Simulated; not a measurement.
Level of theory: DFT PBE, scalar-relativistic, plane waves, PAW. Settings: cutoff 420 eV, Γ-centred meshes spaced at most about 0.3 Å⁻¹, and about 0.25 Å⁻¹ or finer for metals (2π included), Gaussian smearing. No spin polarisation.

These are static total energies at zero pressure.

Two relaxed structures of TaF₄:

1.

```xyz
10
Lattice="6.0899 0.0000 0.0000 0.0000 6.0899 0.0000 0.0000 0.0000 5.1600" Properties=species:S:1:pos:R:3 pbc="T T T"
Ta    0.0000    0.0000    1.2900
Ta    0.0000    0.0000    3.8700
F     0.6423    1.5362    0.0000
F     4.5537    0.6423    0.0000
F     5.4476    4.5537    0.0000
F     1.5362    5.4476    0.0000
F     5.4476    1.5362    2.5800
F     1.5362    0.6423    2.5800
F     0.6423    4.5537    2.5800
F     4.5537    5.4476    2.5800
```

2.

```xyz
10
Lattice="5.6014 0.0000 0.0000 0.0000 10.7965 0.0000 0.0000 0.0000 2.8576" Properties=species:S:1:pos:R:3 pbc="T T T"
Ta    0.0000    0.0000    0.0000
Ta    2.8007    5.3982    0.0000
F     4.3464    4.3338    0.0000
F     1.5457    1.0645    0.0000
F     3.6721    6.6645    1.4288
F     4.7300    1.2663    1.4288
F     0.8714    9.5302    1.4288
F     1.9293    4.1320    1.4288
F     4.0557    9.7320    0.0000
F     1.2550    6.4627    0.0000
```

Problem. Which form is favoured at zero pressure, and by what margin per atom?

Solution. Cell 2 is lower, by 61 meV/atom. Cell 1 has space group P4/mcc (No. 124), 19.1 Å³/atom and no gap on its mesh; cell 2 has space group Pbam (No. 55), 17.3 Å³/atom and no gap. Counting F atoms around Ta (those within 1.25 times the shortest such distance or 1.15 times the sum of covalent radii; a plus sign parts nearer from farther groups), cell 1 has Ta 8 and cell 2 has Ta 2+4. In cell 1, Ta has 8 F at 2.11 Å and 2 Ta at 2.58 Å; F has 2 Ta at 2.11 Å and 2 F at 2.35 Å. In cell 2, around Ta lie 2 F at 1.88 Å, 4 F at 2.10 Å and 2 Ta at 2.86 Å; F on its first site has 1 Ta at 1.88 Å; F on its second site has 2 Ta at 2.10 Å. Both come from invented guesses.

Weakly bound directions are ill-defined at this level, which has no dispersion term (P4/mcc, Pbam), and this can change margins and order among such cells. Spin–orbit coupling, which can matter for Ta, is left out. Cells relaxed within their symmetry can be saddle points.
